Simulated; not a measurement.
# EuMg$_{2}$Sb$_{2}$ in the program, settings compared

Input:

```yaml
crystal:
  lattice:
    - [4.517622, 0.033471, 0.017133]
    - [-2.229825, 4.081923, 0.029175]
    - [0.028186, 0.071697, 7.548008]
  atoms:
    - { symbol: Mg, position: [0.328895, 0.676551, 0.61204] }
    - { symbol: Mg, position: [0.642442, 0.294883, 0.371448] }
    - { symbol: Sb, position: [0.628865, 0.235507, 0.755677] }
    - { symbol: Sb, position: [0.399968, 0.762804, 0.181212] }
    - { symbol: Eu, position: [0.045696, 0.027727, 0.003168], spin: 6.8 }
kpoints:
  mp_grid: { grid: [5, 5, 3], shift: [0.5, 0.5, 0.5] }
magnetization:
  spin_polarized: true
scf:
  occupations: { method: fermi_dirac, width: 0.0778 }
hamiltonian:
  pseudopotentials: { kind: paw }
  xc: r2scan
  hubbard:
    projectors: all-electron-ortho-atomic
    sites: [{ species: Eu, l: f, u_eff: 2.64 }]
basis:
  ecutwfc: 500
output:
  forces: true
  stress: true
  eigenvalues: true
  write_density: true
  write_potential: true
  elf: true
  volumetric_format: npy
```

Launch command:

```bash
dft run input.yaml --threads 1 --pin off --max-ram 2560MiB --backend cpu --events-out ev --progress --plain --runs-dir out
```

Origin of the cell: a strained cell with displaced atoms, so it need not be a known compound.

Output of this run (shortened):

```
Mg: projections on atomic orbitals take those of the free atom [He] 2s2 2p6 3s2, of charge +0.00 (hamiltonian.pseudopotentials.projection_atoms); the dataset's partial waves leave at most 2.0 […]
Sb: projections on atomic orbitals take those of the free atom [Kr] 4d10 5s2 5p3, of charge +0.00 (hamiltonian.pseudopotentials.projection_atoms); the dataset's partial waves leave at most 3. […]
Eu: projections on atomic orbitals take those of the free atom [Kr 4d10] 4f7 5s2 5p6 5d0 6s2, of charge +0.00 (hamiltonian.pseudopotentials.projection_atoms); the dataset's partial waves leav […]
Pseudopotentials: kind: paw
Pseudopotential: Mg, paw, valence charge 10, recommended cutoff 500 eV (meta_gga), Mg.paw
Pseudopotential: Sb, paw, valence charge 15, recommended cutoff 500 eV (meta_gga), Sb.paw
Pseudopotential: Eu, paw, valence charge 17, recommended cutoff 500 eV (meta_gga), Eu.paw
Functional definition: r2SCAN
  exchange = r2scan_x(k0 = k0, k1 = k1, a1 = a1)
  correlation = r2scan_c
Crystal: 5 atoms, lattice volume = 139.739 Å³
[… 16 lines left out …]
Initial density: superposition of atomic densities (chi_scale 0.1, normalization cell)
Starting moments: Σ|m| = 6.8 μB on 1 of 5 sites
Functional: x = r2scan, c = r2scan; τ floored in thin density (d = 2e-4 eV/Å³)
SCF iter   1: F=—  HF=-25630.804561 eV  Δρ=1.75e-1  dr2=9.14e0  dr2_τ=2.85e-1  dr2_m=3.04e1  M=7.001 μB ∫|m|=7.646 μB
SCF iter   2: F=—  HF=-25622.100429 eV  Δρ=3.31e-2  dr2=2.89e0  dr2_τ=6.72e-2  dr2_m=6.64e-1  M=7.000 μB ∫|m|=7.397 μB  defer=336  κ⁻¹=1.0e0(r=1)
SCF iter   3: F=—  HF=-25625.013532 eV  Δρ=6.93e-3  dr2=4.09e-1  dr2_τ=3.13e-3  dr2_m=2.51e-3  M=7.000 μB ∫|m|=7.278 μB  defer=319  κ⁻¹=2.2e-2(r=2)
SCF iter   4: F=—  HF=-25629.095344 eV  Δρ=3.84e-3  dr2=1.04e-1  dr2_τ=4.07e-3  dr2_m=1.85e-3  M=7.000 μB ∫|m|=7.282 μB  defer=298  κ⁻¹=9.3e-4(r=3)
SCF iter   5: F=—  HF=-25631.550591 eV  Δρ=4.82e-3  dr2=4.15e-2  dr2_τ=2.38e-3  dr2_m=1.40e-2  M=7.000 μB ∫|m|=7.247 μB  defer=297  κ⁻¹=9.1e-4(r=4)
[… 9 lines left out …]
SCF iter  15: F=—  HF=-25633.667669 eV  Δρ=3.08e-5  dr2=8.04e-7  dr2_τ=4.01e-8  dr2_m=3.80e-7  M=7.000 μB ∫|m|=7.233 μB  defer=299  κ⁻¹=1.1e-3(r=4)
SCF iter  16: F=—  HF=-25633.667722 eV  Δρ=2.00e-5  dr2=6.32e-7  dr2_τ=2.59e-9  dr2_m=8.20e-8  M=7.000 μB ∫|m|=7.233 μB  defer=299  κ⁻¹=1.3e-4(r=5)
SCF iter  17: F=—  HF=-25633.667723 eV  Δρ=9.59e-6  dr2=1.72e-7  dr2_τ=1.18e-9  dr2_m=1.91e-8  M=7.000 μB ∫|m|=7.233 μB  defer=299  κ⁻¹=6.9e-5(r=6)
SCF iter  18: F=—  HF=-25633.667721 eV  Δρ=2.88e-6  dr2=2.05e-8  dr2_τ=1.79e-9  dr2_m=1.19e-9  M=7.000 μB ∫|m|=7.233 μB  κ⁻¹=9.8e-6(r=7)
SCF iter  19: F=-25633.667723 eV  HF=-25633.667723 eV  Δρ=1.98e-6  dr2=5.23e-9  dr2_τ=6.00e-11  dr2_m=1.45e-9  M=7.000 μB ∫|m|=7.233 μB
SCF 1 converged in 19 iterations: F = -25633.667723 eV  dr2 = 5.23e-9
this state was not tested for a lower state beside it, because the mixer in use, unlike msr1, does not test its closes by its own steps (another_mixer; see scf.mixing.algorithm and scf.lower_state_search)
SCF converged after 19 iterations
Magnetization: 6.9998 μB (36.9999 up, 30.0001 down)
Absolute magnetization: 7.2354 μB (∫|ρ↑−ρ↓|, with the PAW one-centre terms)
Spin contamination: 0.0218 ħ² per cell (⟨S²⟩ above its minimum at these occupations)
Per-site moments (μB) at R_I (Å): [(-0.002107, 1.054429), (-0.005406, 1.086544), (-0.017698, 1.054429), (-0.021965, 1.086544), (6.814675, 1.147735)]
Free energy (F): -25633.667723 eV
Harris-Foulkes:  -25633.667723 eV  (|F-HF|=7.72e-8)
Internal energy: -25633.666399 eV  (E = F + TS)
E sigma→0 (E₀):  -25633.667061 eV
Entropy (-TS):   -0.001324 eV (-0.265 meV/atom)
Fermi energy:    9.041647 eV
--- Per-component energies (eV) ---
  E_band       = -1120.184509
  E_kinetic    = 923.783868
  E_local      = -8895.934166  (includes V_loc(G=0)·N_el)
  E_nonlocal   = 1394.854970
  E_hartree    = 3638.487729
  E_xc         = -482.750519
  E_vxc        = -513.407469  (∫ρ·V_xc dr)
  E_hubbard    = 0.103850  (on-site DFT+U / exact-exchange correction)
  E_vhub       = -8.979431  (the Hubbard potential's part of the band-sum identity)
  E_paw        = -16208.568209  (= ΣΔE_a)
  E_vpaw       = -1329.496412  (= ΣTr[D̂ρ^β])
  E_aug_tail   = -0.000004  (compensation charges beyond the density's cutoff)
[… 8 lines left out …]
  atom   2  Mg     0.045155     1.394602    -0.050141
  atom   3  Sb     0.340127     2.586265    -1.354916
  atom   4  Sb     0.548376    -3.023369     2.813209
  atom   5  Eu    -1.012556     0.845998    -1.020220
  max |Σ_I F_I| component: 3.05e-5 eV/Å
--- Stress (GPa, compression-positive) ---
       10.266327      -0.308705       0.023413
       -0.308706       5.263863       0.363936
        0.023413       0.363935       4.441882
  P = ⅓ Tr σ = 6.6574 GPa (66.574 kbar)
Occupation matrices written to <dir>
```

The same input was run again with these changes:

1. `basis.ecutrho_ratio` default → 8
2. `scf.occupations.width` 0.0778 → default; `scf.occupations.method` fermi_dirac → tetrahedron_uncorrected; `hamiltonian.xc` r2scan → rpbe
3. `basis.xc_grid` default → 2; `scf.mixing.algorithm` default → broyden; `scf.mixing.beta` default → 0.7; `scf.mixing.ndim` default → 16
4. `kpoints.mp_grid.grid` [5, 5, 3] → [3, 3, 2]

| run | end | SCF iterations | P (GPa) | max force component (eV/Å) | moment (μB) | ΔE(σ→0) (meV/atom) |
| --- | --- | --- | --- | --- | --- | --- |
| base | converged | 19 | 6.66 | 3.023 | 7.00 | 0 |
| 1 | converged | 20 | 6.66 | 3.023 | 7.00 | -0.02 |
| 2 | converged | 16 | 8.33 | 2.985 | 7.00 | – |
| 3 | converged | 19 | 6.66 | 3.023 | 7.00 | 0.05 |
| 4 | converged | 19 | 6.64 | 3.086 | 7.00 | -5.83 |

Energies are compared only where functional, datasets, charge and starting cell are the same.

Not properties of the system: run 4 (too coarse or loose: `kpoints.mp_grid.grid` = [3, 3, 2]).

Caveats of the base run: no spin-orbit coupling, though heavy elements are present; one start, so the magnetic state may not be the lowest.

Run 2: forces of this functional can be a tenth off on datasets made under PBE.

The base run ran for 120 s on 1 thread of Intel(R) Xeon(R) 6975P-C (Granite Rapids), on a shared host, peak memory 1.2 GiB, from the program's own first density.
